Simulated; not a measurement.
input.yaml

```yaml
crystal:
  lattice:
    - [2.4364957224, -3.9734085422, 0.0]
    - [2.4364957224, 3.9734085422, 0.0]
    - [0.0, 0.0, 4.6811933838]
  atoms:
    - { symbol: Ga, position: [0.8425682565, 0.1574317435, 0.0838959414] }
    - { symbol: Ga, position: [0.6574317435, 0.3425682565, 0.5838959414] }
    - { symbol: Ga, position: [0.1574317435, 0.8425682565, 0.9161040586] }
    - { symbol: Ga, position: [0.3425682565, 0.6574317435, 0.4161040586] }
hamiltonian:
  xc: blyp
  pseudopotentials:
    kind: paw_fr
    paw:
      Ga: "pseudopotentials/Ga.paw"
basis:
  ecutwfc: 420
  fft_grid_basis: typed
kpoints:
  mp_grid: { grid: [8, 8, 7], shift: [0, 0, 0] }
magnetization:
  noncollinear: true
  spin_orbit: true
scf:
  occupations: { method: fermi_dirac, width: 0.1 }
```

and its output:

```
Engine: dft, x86_64-unknown-linux-gnu
Pseudopotentials: kind: paw_fr
Pseudopotential: Ga, paw_fr, valence charge 13, recommended cutoff 420 eV (normal) 
Functional definition: BLYP
  parameter beta = 0.0042
  parameter a = 0.04918
  parameter b = 0.132
  parameter c = 0.2533
  parameter d = 0.349
  exchange = b88_x(beta = beta)
  correlation = lyp_c(a = a, b = b, c = c, d = d)
non-collinear run that drives no moment, with spin-orbit: no starting moment large enough to seed its density (crystal.atoms[].spin), no starting occupations that ask for one, no magnetisation constraint and no magnetic field, so the semilocal B_xc is pinned to zero
Crystal: 4 atoms, lattice volume = 90.639 Å³
Basis set: ecut = 420 eV, 1747 PW (Γ), exchange–correlation on 64×64×64 points (8 copies of the dense FFT grid, shifted against one another)
Bands: 64, of which v1, the nominal top of the filled ones, is band 52 counted from 1 (51 counted from 0)
Symmetry: 8 space group operations + 8 with time reversal
Magnetic group: BNS 64.470 (UNI 568), of the structure as read, at distance tolerance 4.5e-5 Å
k-points: 84 of 448
Projection manifold: j_resolved (fully-relativistic pseudo-atomic orbitals)
Non-local potential: Ga, projectors of the file, l = 0: 2, l = 1: 4, l = 2: 6, l = 3: 2
PAW form: soft (Blöchl's): semilocal exchange-correlation on the pseudo side does not see the compensation charge
PAW frozen core: Ga, regenerated for the run's functional, and the local potential with it (the file was generated under x = pbe(κ = 0.804, μ = 0.2195149727645171), c = pbe(β = 0.06672455060314922))
PAW one-centre angular grid: Ga, 590 points (default); XC on 64 Gauss nodes
Initial density: superposition of atomic densities (chi_scale 0.1, normalization cell)
Initial wavefunctions: pseudopotential atomic-orbital guess
Functional: x = b88, c = lyp
SCF iter   1: F=—  HF=-15171.846429 eV  |F-HF|=—  |Δ(HF+E_count)|=         —  Δρ=1.97e-2  dr2=3.35e-1  dr2_m=0.00e0 (ungated)  ethr=3.10e-3  |M|=0.00e0 ∫|m|=0.00e0 μB  |m|>n=0.0e0 m-floor=0.0e0 τ_xc=0.0e0  β_m=0.30  ⟨swp⟩=5.9  Hψ=11416  notcnv=0  defer=26
spin=Noncollinear: Kerker preconditioning applied to the charge; magnetization (m_x, m_y, m_z) channels mix plain (no charge-response kernel on spin).
SCF iter   2: F=—  HF=-15171.796080 eV  |F-HF|=—  |Δ(HF+E_count)|=   5.03e-2  Δρ=1.52e-2  dr2=2.01e-1  dr2_m=0.00e0 (ungated)  ethr=6.44e-4  |M|=0.00e0 ∫|m|=0.00e0 μB  |m|>n=0.0e0 m-floor=0.0e0 τ_xc=0.0e0  β_m=0.58  ⟨swp⟩=2.2  Hψ=3847  notcnv=0  defer=182
SCF iter   3: F=—  HF=-15171.785115 eV  |F-HF|=—  |Δ(HF+E_count)|=   1.10e-2  Δρ=6.12e-3  dr2=4.18e-2  dr2_m=0.00e0 (ungated)  ethr=3.86e-4  |M|=0.00e0 ∫|m|=0.00e0 μB  |m|>n=0.0e0 m-floor=0.0e0 τ_xc=0.0e0  β_m=0.64  ⟨swp⟩=2.0  Hψ=2870  notcnv=0  defer=182
SCF iter   4: F=—  HF=-15171.788234 eV  |F-HF|=—  |Δ(HF+E_count)|=   3.12e-3  Δρ=1.89e-3  dr2=6.08e-3  dr2_m=0.00e0 (ungated)  ethr=8.03e-5  |M|=0.00e0 ∫|m|=0.00e0 μB  |m|>n=0.0e0 m-floor=0.0e0 τ_xc=0.0e0  β_m=0.82  ⟨swp⟩=2.6  Hψ=4858  notcnv=0  defer=182
SCF iter   5: F=—  HF=-15171.788042 eV  |F-HF|=—  |Δ(HF+E_count)|=   1.92e-4  Δρ=5.88e-4  dr2=4.54e-4  dr2_m=0.00e0 (ungated)  ethr=1.17e-5  |M|=0.00e0 ∫|m|=0.00e0 μB  |m|>n=0.0e0 m-floor=0.0e0 τ_xc=0.0e0  β_m=0.91  ⟨swp⟩=2.0  Hψ=3102  notcnv=0  defer=182
SCF iter   6: F=—  HF=-15171.788221 eV  |F-HF|=—  |Δ(HF+E_count)|=   1.79e-4  Δρ=1.72e-4  dr2=3.58e-5  dr2_m=0.00e0 (ungated)  ethr=8.72e-7  |M|=0.00e0 ∫|m|=0.00e0 μB  |m|>n=0.0e0 m-floor=0.0e0 τ_xc=0.0e0  β_m=0.95  ⟨swp⟩=3.0  Hψ=4927  notcnv=0  defer=182
SCF iter   7: F=—  HF=-15171.788245 eV  |F-HF|=—  |Δ(HF+E_count)|=   2.33e-5  Δρ=4.30e-5  dr2=1.58e-6  dr2_m=0.00e0 (ungated)  ethr=6.89e-8  |M|=0.00e0 ∫|m|=0.00e0 μB  |m|>n=0.0e0 m-floor=0.0e0 τ_xc=0.0e0  β_m=0.98  ⟨swp⟩=2.0  Hψ=4794  notcnv=0  defer=182
SCF iter   8: F=—  HF=-15171.788247 eV  |F-HF|=—  |Δ(HF+E_count)|=   2.36e-6  Δρ=1.42e-5  dr2=1.68e-7  dr2_m=0.00e0 (ungated)  ethr=3.03e-9  |M|=0.00e0 ∫|m|=0.00e0 μB  |m|>n=0.0e0 m-floor=0.0e0 τ_xc=0.0e0  β_m=0.99  ⟨swp⟩=2.0  Hψ=4797  notcnv=0  defer=182
SCF iter   9: F=-15171.788247 eV  HF=-15171.788247 eV  |F-HF|=1.10e-8  |Δ(HF+E_count)|=   1.79e-7  Δρ=3.12e-6  dr2=1.21e-8  dr2_m=0.00e0 (ungated)  ethr=1.92e-10  |M|=0.00e0 ∫|m|=0.00e0 μB  |m|>n=0.0e0 m-floor=0.0e0 τ_xc=0.0e0  ⟨swp⟩=3.0  Hψ=6900  notcnv=0
SCF 1 converged in 9 iterations: F = -15171.788247 eV  dr2 = 1.21e-8
SCF converged after 9 iterations
Magnetization: |M| = 0.0000 μB,  M = (+0.0000, +0.0000, +0.0000) μB
Absolute magnetization: 0.0000 μB (∫|m|)
  site 0: m = (+0.0000, +0.0000, +0.0000) μB, |m| = 0.0000 μB  (R = 1.08 Å)
  site 1: m = (+0.0000, +0.0000, +0.0000) μB, |m| = 0.0000 μB  (R = 1.08 Å)
  site 2: m = (+0.0000, +0.0000, +0.0000) μB, |m| = 0.0000 μB  (R = 1.08 Å)
  site 3: m = (+0.0000, +0.0000, +0.0000) μB, |m| = 0.0000 μB  (R = 1.08 Å)
Free energy (F): -15171.788247 eV
Harris-Foulkes:  -15171.788247 eV  (|F-HF|=1.10e-8)
Internal energy: -15171.748637 eV  (E = F + TS)
E sigma→0 (E₀):  -15171.768442 eV
Entropy (-TS):   -0.039610 eV (-9.903 meV/atom)
Fermi energy:    7.712477 eV
--- Per-component energies (eV) ---
  E_band       = -243.905238
  E_kinetic    = 459.136417
  E_local      = -7973.570475  (includes V_loc(G=0)·N_el)
  E_nonlocal   = 1669.603817
  E_hartree    = 3721.759030
  E_xc         = -272.596226
  E_vxc        = -225.041880  (∫ρ·V_xc dr)
  E_paw        = -7986.061892  (= ΣΔE_a)
  E_vpaw       = -1617.555095  (= ΣTr[D̂ρ^β])
  E_aug_tail   = -0.000493  (compensation charges beyond the density's cutoff)
  E_ewald      = -4790.073126
  E_core_change = 0.054310  (= ΣΔE_core)
  E_smearing   = -0.039610  (= −TS)
  E_closure    = -0.000000  (closes the sum)
  Σ components = -15171.788247   (vs F -15171.788247, Δ=0.00e0)
```

Cost: the run behind this (4 atoms in its input) needed 2.1 min (wall time) on one thread (processor not recorded). The program was a development build.
